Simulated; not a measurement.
## Equation of state of lutetium, hcp

The calculation used DFT, r2SCAN, plane waves (500 eV) with PAW, scalar-relativistic. The PAW files were generated under PBE, with cores re-solved for the functional.

The cell is scaled uniformly from the relaxed one, with fractional coordinates and shape fixed. Energies are extrapolated to zero smearing, pressures are those at the given smearing. Magnetic state: spin not included.

```csv
V (Å³/atom),E − E₀ (meV/atom),P (GPa)
25.602,69.8,7.31
26.766,28.3,4.44
27.930,6.2,2.03
29.093,0.0,0.00
30.257,7.4,-1.70
31.421,26.2,-3.14
32.585,54.5,-4.37
```

(1) Fit a third-order Birch-Murnaghan equation.

## Answers

(1) V₀ = 29.00 Å³/atom, B₀ = 47 GPa, B₀′ = 3.3.

Cost: 7 timed runs behind this (r2SCAN equation of state; inputs of 2 atoms) took 78 s to 1.7 min of wall time each (median 88 s), on one thread (processor not recorded). The program was a development build.
